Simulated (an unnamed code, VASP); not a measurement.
# Cu4O (O/Cu(111)) in two plane-wave programs, part 2 of 2

Aim: how closely do two programs agree when they are given the same cell, functional and k mesh? Of the first pair: The structure shown is the start of the unnamed-code relaxation below; VASP solves that cell, so the two are compared at the walk's first step.

VASP 6.6.1 and the unnamed code.

So far: The starting structure; the unnamed code: relaxation, PBE; VASP: single point, PBE, start cell, pair 1.

## (4) Side by side

Known differences besides the potentials themselves: the data sets hold 82 valence electrons in the unnamed code (on its PAW soft_1 files) and 50 in VASP; the cutoff is 420 eV in the unnamed code and 520 eV in VASP. Total energies have different zeros and are not compared.

Forces (eV/Å; atoms numbered as in POSCAR):

```csv
atom,"unnamed code x, y, z","VASP x, y, z"
Cu1,"0.000, 0.000, -0.031","0.000, 0.000, -0.051"
Cu2,"0.000, 0.000, -0.021","0.000, 0.000, -0.024"
Cu3,"0.000, 0.000, -0.031","0.000, 0.000, -0.035"
Cu4,"0.000, 0.000, 1.670","0.000, 0.000, 1.585"
O5,"0.000, 0.000, -1.587","0.000, 0.000, -1.475"
```

The forces differ by 37 meV/Å r.m.s., which is 6.6 % of the r.m.s. force of 0.559 eV/Å (both taken over all components). Where the cell holds vacuum, a pressure given here is an average over it and none of the material.

## (5) Further runs

Further runs change the set-up of one program: the unnamed code's method, potentials or start, or VASP's data sets, cutoff or form of LDA. The table gives that difference for each run.

```csv
run,r.m.s. force difference (meV/Å)
as above,37
VASP with the data sets Cu_sv_GW and O and a cutoff of 610 eV,12
```

## (6) the unnamed code: relaxation, PBE

This run makes the geometry at which the two programs are then compared.

The structure compared here is the end of the unnamed-code relaxation.

This is the run of step 2 again, met here at its other cell.

## (7) VASP: single point, PBE, relaxed atoms in a fixed cell, pair 2

The same cell, functional, mesh and smearing now go to VASP, with its own data sets.

Contents of INCAR:

```
SYSTEM = Cu4O
PREC = Accurate
ENCUT = 520
EDIFF = 1E-06
NELM = 120
ISMEAR = -1
SIGMA = 0.1
LREAL = .FALSE.
ALGO = Normal
GGA = PE
NBANDS = 31
LASPH = .TRUE.
LORBIT = 11
LWAVE = .FALSE.
LCHARG = .FALSE.
ISIF = 2
LDIPOL = .TRUE.
IDIPOL = 3
DIPOL = 0.5 0.5 0.509
LVHAR = .TRUE.
GGA_COMPAT = .FALSE.
NELMDL = -8
KPAR = 4
```

Contents of POSCAR:

```
Cu4O
1.0
    2.5526554801      0.0000000000      0.0000000000
    1.2763277400      2.2106644929      0.0000000000
    0.0000000000      0.0000000000     25.6623614222
Cu O
4 1
Direct
    1.0000000000      1.0000000000      0.3507081773
    0.3333333333      0.3333333333      0.4319257410
    0.6666666666      0.6666666666      0.5134240898
    1.0000000000      1.0000000000      0.5967099221
    0.3333333333      0.3333333333      0.6429578729
```

Contents of KPOINTS:

```
Automatic mesh
0
Gamma
12 12 1
0 0 0
```

The projector-augmented-wave data sets are Cu and O (PBE family, release 64).

Run with:

```bash
> mpirun -np 4 vasp_std
```

Numbers of over 12 decimals in the logs are rounded to 6 here.

What it wrote:

```text
[... set-up lines as in an earlier step ...]
 entering main loop
       N       E                     dE             d eps       ncg     rms          rms(c)
DAV:   1     0.471465801944E+03    0.47147E+03   -0.22504E+04  1178   0.201E+03
DAV:   2     0.485077385120E+02   -0.42296E+03   -0.40549E+03  1208   0.408E+02
DAV:   3    -0.196541116031E+02   -0.68162E+02   -0.63582E+02  1932   0.192E+02
DAV:   4    -0.259583098859E+02   -0.63042E+01   -0.60662E+01  1591   0.624E+01
[...]
DAV:  35    -0.186996379501E+02   -0.29072E-05   -0.93359E-07   855   0.157E-02    0.251E-03
DAV:  36    -0.186996418168E+02   -0.38667E-05   -0.42238E-07   807   0.878E-03    0.259E-03
DAV:  37    -0.186996421489E+02   -0.33210E-06   -0.21798E-07   834   0.170E-02
   1 F= -.18699642E+02 E0= -.18626661E+02  d E =-.145962E+00
```

OUTCAR, selected parts (step 7):

```text
  Total        4.0090967      4.0090967      0.3387080     -0.0000000     -0.0000000      0.0000000
  in kB       44.3552934     44.3552934      3.7473511     -0.0000000     -0.0000000      0.0000000
  external PRESSURE =      30.8193126 kB  Pullay stress =       0.0000000 kB

 POSITION                                       TOTAL-FORCE (eV/Angst)
 -----------------------------------------------------------------------------------
      0.00000      0.00000      9.00000         0.000000      0.000000     -0.046117
      1.27633      0.73689     11.08423        -0.000000     -0.000000      0.022715
      2.55266      1.47378     13.17567         0.000000      0.000000     -0.002839
      0.00000      0.00000     15.31299         0.000000      0.000000     -0.129326
      1.27633      0.73689     16.49982         0.000000      0.000000      0.155568
 -----------------------------------------------------------------------------------
    total drift:                                0.000001      0.000000      0.000385

  FREE ENERGIE OF THE ION-ELECTRON SYSTEM (eV)
  ---------------------------------------------------
  free  energy   TOTEN  =       -18.6996421489 eV

  energy  without entropy=      -18.5536796496  energy(sigma->0) =      -18.62666090

[... 2 parts as in an earlier step ...]

[... 1 further part left out ...]
[key lines of the parts left out:]
E-fermi :  -1.5251
```

## (8) Side by side

What differs besides the data sets and the points named for the pairs above, as far as they apply: the data sets hold 82 valence electrons in the unnamed code (on its PAW soft_1 files) and 50 in VASP. Total energies have different zeros and are not compared.

Both answers:

```csv
quantity,unnamed code,VASP,difference
"work function, lower of the two faces (eV)",4.88,4.85,+0.03
"work function, higher of the two faces (eV)",8.18,8.23,-0.05
```

Forces (eV/Å; atoms numbered as in POSCAR):

```csv
atom,"unnamed code x, y, z","VASP x, y, z"
Cu1,"0.000, 0.000, -0.026","0.000, 0.000, -0.046"
Cu2,"0.000, 0.000, 0.025","0.000, 0.000, 0.023"
Cu3,"0.000, 0.000, 0.001","0.000, 0.000, -0.003"
Cu4,"0.000, 0.000, 0.000","0.000, 0.000, -0.129"
O5,"0.000, 0.000, 0.000","0.000, 0.000, 0.156"
```

The forces differ by 53 meV/Å r.m.s., where the r.m.s. force is 0.009 eV/Å in the unnamed code and 0.054 eV/Å in VASP: the atoms lie near their places of rest in the unnamed code, so a percentage would say little (all taken over all components). Where the cell holds vacuum, a pressure given here is an average over it and none of the material.

## (9) the unnamed code: relaxation, PBE

The two programs are compared at the cell with which this relaxation starts, whose forces are those of its first step. This pair takes another composition, Cu8O, with 18 atoms.

The structure compared here is the start of the unnamed-code relaxation; VASP solves that cell, so the two are compared at the walk's first step.

Contents of input.yaml:

```yaml
crystal:
  lattice:
    - [5.1053109602, 1.0e-10, 0.0]
    - [2.5526554801, 4.4213289858, 0.0]
    - [0.0, 0.0, 25.6623614222]
  atoms:
    - { symbol: Cu, position: [0.0, 0.0, 0.3507081773] }
    - { symbol: Cu, position: [0.1666666667, 0.1666666667, 0.431925741] }
    - { symbol: Cu, position: [0.3333333333, 0.3333333333, 0.5131433046] }
    - { symbol: Cu, position: [0.0, 0.0, 0.5943608683] }
    - { symbol: Cu, position: [0.0, 0.5, 0.3507081773] }
    - { symbol: Cu, position: [0.1666666667, 0.6666666667, 0.431925741] }
    - { symbol: Cu, position: [0.3333333333, 0.8333333333, 0.5131433046] }
    - { symbol: Cu, position: [0.0, 0.5, 0.5943608683] }
    - { symbol: Cu, position: [0.5, 0.0, 0.3507081773] }
    - { symbol: Cu, position: [0.6666666667, 0.1666666667, 0.431925741] }
    - { symbol: Cu, position: [0.8333333333, 0.3333333333, 0.5131433046] }
    - { symbol: Cu, position: [0.5, 0.0, 0.5943608683] }
    - { symbol: Cu, position: [0.5, 0.5, 0.3507081773] }
    - { symbol: Cu, position: [0.6666666667, 0.6666666667, 0.431925741] }
    - { symbol: Cu, position: [0.8333333333, 0.8333333333, 0.5131433046] }
    - { symbol: Cu, position: [0.5, 0.5, 0.5943608683] }
    - { symbol: O, position: [0.1666666667, 0.1666666667, 0.6492918227] }
    - { symbol: O, position: [0.6666666667, 0.1666666667, 0.6492918227] }
kpoints:
  mp_grid: { grid: [6, 6, 1] }
hamiltonian:
  xc: pbe
  pseudopotentials: { kind: paw, paw: { folder: soft_1 } }
scf:
  occupations: { method: fermi_dirac, width: 0.1 }
  convergence: { dr2_threshold: 1.0e-08 }
efield:
  axis: 3
  dipole_correction: true
  ramp_position: 0.97
  ramp_width: 0.06
relax:
  f_tol: 0.02
  max_steps: 60
  constraints: [{ sites: [0, 1, 4, 5, 8, 9, 12, 13] }]
output:
  dos: { projected: true, e_range: [-8, 4] }
  write_potential: true
  write_density: true
  volumetric_format: npy
  elf: true
```

Run with:

```bash
> dft run input.yaml --threads 4 --pin off --max-ram 16384MiB --backend cpu --events-out ev --progress --plain --runs-dir out
```

What it wrote:

```text
[...]
Crystal: 18 atoms, lattice volume = 579.257 Å³
Basis set: ecut = 420 eV, 11383 PW (Γ), exchange–correlation on 72×72×360 points (8 copies of the dense FFT grid, shifted against one another)
Bands: 190, of which v1, the nominal top of the filled ones, is band 158 counted from 1 (157 counted from 0)
Symmetry: 4 space group operations
[...]
k-points: 13 of 36 (time reversal used)
[...]
- { symbol: Cu, position: [5.551115123125783e-17, 0.500000, 0.3507081773] }
    - { symbol: Cu, position: [0.166667, 0.666667, 0.431925741] }
    - { symbol: Cu, position: [0.332358, 0.835285, 0.514673] }
    - { symbol: Cu, position: [-0.00150368, 0.503007, 0.592382] }
[...]
- { symbol: Cu, position: [0.500000, 0.500000, 0.3507081773] }
    - { symbol: Cu, position: [0.666667, 0.666667, 0.431925741] }
    - { symbol: Cu, position: [0.832358, 0.835285, 0.514673] }
    - { symbol: Cu, position: [0.498496, 0.503007, 0.592382] }
    - { symbol: O, position: [0.159082, 0.181837, 0.639709] }
    - { symbol: O, position: [0.659082, 0.181837, 0.639709] }
```

Run time: 6.8 min. Hardware: 4 threads of Arm Neoverse V1, shared host; peak memory 3.1 GiB.

## (10) VASP: single point, PBE, start cell, pair 3

The same cell, functional, mesh and smearing now go to VASP, with its own data sets.

Changes to INCAR since step 7:

```diff
@@ -1,2 +1,2 @@
-SYSTEM = Cu4O
+SYSTEM = Cu8O
 PREC = Accurate
@@ -10,3 +10,3 @@
 GGA = PE
-NBANDS = 31
+NBANDS = 116
 LASPH = .TRUE.
@@ -18,3 +18,3 @@
 IDIPOL = 3
-DIPOL = 0.5 0.5 0.509
+DIPOL = 0.5 0.5 0.492
 LVHAR = .TRUE.
```

Contents of POSCAR:

```
Cu8O
1.0
    5.1053109602      0.0000000001      0.0000000000
    2.5526554801      4.4213289858      0.0000000000
    0.0000000000      0.0000000000     25.6623614222
Cu O
16 2
Direct
    0.0000000039      0.0000000000      0.3507081773
    0.1666666892      0.1666666295      0.4319257226
    0.3333333744      0.3333332590      0.5131433068
    0.0000000039      0.0000000000      0.5943608520
    0.0000000597      0.4999998885      0.3507081773
    0.1666666318      0.6666667442      0.4319257226
    0.3333333170      0.8333333737      0.5131433068
    0.0000000597      0.4999998885      0.5943608520
    0.5000000039      0.0000000000      0.3507081773
    0.6666666892      0.1666666295      0.4319257226
    0.8333333744      0.3333332590      0.5131433068
    0.5000000039      0.0000000000      0.5943608520
    0.5000000597      0.4999998885      0.3507081773
    0.6666666318      0.6666667442      0.4319257226
    0.8333333170      0.8333333737      0.5131433068
    0.5000000597      0.4999998885      0.5943608520
    0.1666666892      0.1666666295      0.6492918062
    0.6666666892      0.1666666295      0.6492918062
```

Contents of KPOINTS:

```
Automatic mesh
0
Gamma
6 6 1
0 0 0
```

Run with:

```bash
> mpirun -np 4 vasp_std
```

What it wrote:

```text
[banner, memory and clock lines left out]
running    4 mpi-ranks, on    1 nodes
[...]
|                                                                             |
|               ----> ADVICE to this user running VASP <----                  |
|                                                                             |
|     You have a (more or less) 'large supercell' and for larger cells it     |
|     might be more efficient to use real-space projection operators.         |
|     Therefore, try LREAL= Auto in the INCAR file.                           |
|     Mind: For very accurate calculation, you might also keep the            |
|     reciprocal projection scheme (i.e. LREAL=.FALSE.).                      |
|                                                                             |

 LDA part: xc-table for (Slater+PW92), standard interpolation
 POSCAR, INCAR and KPOINTS ok, starting setup
[...]
entering main loop
       N       E                     dE             d eps       ncg     rms          rms(c)
DAV:   1     0.188579294732E+04    0.18858E+04   -0.79811E+04  3016   0.199E+03
DAV:   2     0.257000844976E+03   -0.16288E+04   -0.15668E+04  3040   0.450E+02
DAV:   3    -0.334124879945E+02   -0.29041E+03   -0.26918E+03  3560   0.227E+02
DAV:   4    -0.843170175797E+02   -0.50905E+02   -0.45827E+02  5048   0.888E+01
[...]
DAV:  38    -0.670054292275E+02   -0.18399E-05   -0.34579E-07  1936   0.128E-02    0.238E-03
DAV:  39    -0.670054323669E+02   -0.31394E-05   -0.32166E-07  1928   0.611E-03    0.112E-03
DAV:  40    -0.670054333288E+02   -0.96195E-06   -0.32036E-07  1920   0.461E-03
   1 F= -.67005433E+02 E0= -.66863536E+02  d E =-.283794E+00
```

Hardware: 4 MPI ranks of AMD EPYC 9R45 (Zen 5), shared host.

Parts of OUTCAR (step 10):

```text
  Total        1.8437535     -0.4694770     -5.7183316      0.0000000      0.3407097     -0.0000000
  in kB        5.0996666     -1.2985338    -15.8164230      0.0000000      0.9423743     -0.0000000
  external PRESSURE =      -4.0050967 kB  Pullay stress =       0.0000000 kB

 POSITION                                       TOTAL-FORCE (eV/Angst)
 -----------------------------------------------------------------------------------
      0.00000      0.00000      9.00000        -0.000000     -0.024063     -0.021656
      1.27633      0.73689     11.08423         0.000000     -0.016021     -0.009049
      2.55266      1.47378     13.16847         0.000000      0.076168     -0.127633
      0.00000      0.00000     15.25270         0.000000      0.038113      1.549087
      1.27633      2.21066      9.00000         0.000000      0.024317     -0.024892
      2.55266      2.94755     11.08423         0.000000      0.013177     -0.042624
      3.82898      3.68444     13.16847        -0.000000     -0.062406      0.187296
      1.27633      2.21066     15.25270        -0.000000     -0.182954      0.748922
      2.55266      0.00000      9.00000        -0.000000     -0.024063     -0.021656
      3.82898      0.73689     11.08423         0.000000     -0.016021     -0.009049
      5.10531      1.47378     13.16847         0.000000      0.076168     -0.127633
      2.55266      0.00000     15.25270         0.000000      0.038113      1.549087
      3.82898      2.21066      9.00000         0.000000      0.024317     -0.024892
      5.10531      2.94755     11.08423         0.000000      0.013177     -0.042624
[...]
-----------------------------------------------------------------------------------
    total drift:                               -0.000085     -0.000102     -0.001149

  FREE ENERGIE OF THE ION-ELECTRON SYSTEM (eV)
  ---------------------------------------------------
  free  energy   TOTEN  =       -67.0054333288 eV

  energy  without entropy=      -66.7216391643  energy(sigma->0) =      -66.86353625

[... 3 further parts left out ...]
[key lines of the parts left out:]
E-fermi :  -1.4855
```

## (11) Differences

What differs besides the data sets and the points named for the pairs above, as far as they apply: the data sets hold 316 valence electrons in the unnamed code (on its PAW soft_1 files) and 188 in VASP. Total energies have different zeros and are not compared.

Forces on 7 of the 18 atoms, those with the largest forces and the largest differences (eV/Å; atoms numbered as in POSCAR):

```csv
atom,"unnamed code x, y, z","VASP x, y, z"
Cu4,"0.000, 0.063, 1.596","0.000, 0.038, 1.549"
Cu7,"0.000, -0.062, 0.193","0.000, -0.062, 0.187"
Cu8,"0.000, -0.210, 0.751","0.000, -0.183, 0.749"
Cu12,"0.000, 0.063, 1.596","0.000, 0.038, 1.549"
Cu16,"0.000, -0.210, 0.751","0.000, -0.183, 0.749"
O17,"0.000, 0.136, -2.357","0.000, 0.134, -2.259"
O18,"0.000, 0.136, -2.357","0.000, 0.134, -2.259"
```

The forces differ by 23 meV/Å r.m.s., which is 4.2 % of the r.m.s. force of 0.551 eV/Å (both taken over all components). Where the cell holds vacuum, a pressure given here is an average over it and none of the material.

## (12) Outcome

| Quantity | Value |
| --- | --- |
| r.m.s. force difference (single point, PBE, start cell, pair 1) | 6.6 % of the r.m.s. force |
| r.m.s. force difference (single point, PBE, relaxed atoms in a fixed cell, pair 2) | 53 meV/Å |
| r.m.s. force difference (single point, PBE, start cell, pair 3) | 4.2 % of the r.m.s. force |

The r.m.s. force difference is 53 meV/Å (single point, PBE, relaxed atoms in a fixed cell, pair 2), beyond the 12 meV/Å picked in this series as the mark of a large difference. The data sets hold unlike numbers of valence electrons (82 in the unnamed code and 50 in VASP and 316 in the unnamed code and 188 in VASP), so part of the differences may come from the potentials. Single point, PBE, start cell, pair 1, VASP with the data sets Cu_sv_GW and O and a cutoff of 610 eV: r.m.s. force difference goes from 37 to 12 meV/Å. What causes the difference of the single point, PBE, relaxed atoms in a fixed cell, pair 2 pair stays open here. What causes the difference of the single point, PBE, start cell, pair 3 pair stays open here. 1 further pair of this series is not shown here. How closely two codes agree says nothing of how well the functional describes the real material.

[Lines on the potential files, build, host, timing and source positions are cut from VASP's logs without a mark.]

[Logs are printed without paths, hosts, clocks, repeated set-up lines and the standing remarks that a program may print on its own settings, such as how far it seeks lower states.]

[Hosts, paths, dates, database ids (printed as entryN), source tags and the programs' standing remarks are cut or masked in the printed files.]

[VASP runs that did not converge can be left out without a line of their own.]
